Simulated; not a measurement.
Theory: DFT PBE, scalar-relativistic, plane waves, PAW. Each cell gets a short relaxation within its symmetry: 420 eV, a coarse mesh through Γ, smearing of 0.2 eV, at most 16 steps to 0.08 eV/Å and 0.8 GPa. No spin polarisation. Energies are free energies per atom, good to about 0.1 eV/atom between metallic cells, end volumes are rough, and groups of ends are read at 0.1 Å.

Two trial cells of MgZnS, not yet relaxed:

A.

Space group I4/mmm (No. 139). a = 3.910 Å, b = 3.910 Å, c = 15.100 Å, α = 90.00°, β = 90.00°, γ = 90.00°
```
atom  site  symmetry       x       y       z
  Mg    4c      mmm. 0.5000  0.0000  0.0000
  Zn    4e       4mm  0.0000  0.0000  0.3246
   S    4e       4mm  0.0000  0.0000  0.1356
```

B.

Space group P3m1 (No. 156). a = 3.444 Å, b = 3.444 Å, c = 5.692 Å, α = 90.00°, β = 90.00°, γ = 120.00°
```json
{"atom": "Mg", "site": "1a", "symmetry": "3m.", "x": "0.0000", "y": "0.0000", "z": "0.7338"}
{"atom": "Zn", "site": "1c", "symmetry": "3m.", "x": "0.6667", "y": "0.3333", "z": "0.9178"}
{"atom": "S", "site": "1b", "symmetry": "3m.", "x": "0.3333", "y": "0.6667", "z": "0.2611"}
```

**Question.** Does the order of the two change on relaxation?

**Answer.** As given, A is lower by 0.73 eV/atom. Relaxed, B is lower by 0.22 eV/atom, so the order turns round. A goes from I4/mmm at 19.2 Å³/atom to I4/mmm at 19.3 Å³/atom and gains 0.24 eV/atom. B goes from P3m1 at 19.5 Å³/atom to P3m1 at 19.1 Å³/atom and gains 1.20 eV/atom. The closest pair in A goes from Mg–Mg at 2.76 Å to Zn–S at 2.43 Å. The closest pair in B goes from Mg–Zn at 2.25 Å to Mg–S at 2.55 Å. At the end: counting S atoms around Mg and Zn (those within 1.25 times the shortest such distance or 1.15 times the sum of covalent radii, 1.27 where that leaves under three), A has Mg 4, Zn 1 and B has Mg 3, Zn 3. The lowest end among all the guesses of this search lies 0.19 eV/atom under the better of the two.

Cost: of two of the runs behind this (PBE cell relaxation; inputs of 3 to 6 atoms), the shorter needed 17 s of wall time and the longer 35 s, on one thread of Intel Xeon 6975P-C (Granite Rapids). Launch command: `dft run input.yaml --threads 1 --pin off --max-ram 2560MiB --backend cpu --events-out ev --progress --plain --runs-dir out`. The hosts were shared with other jobs. The program was a development build.
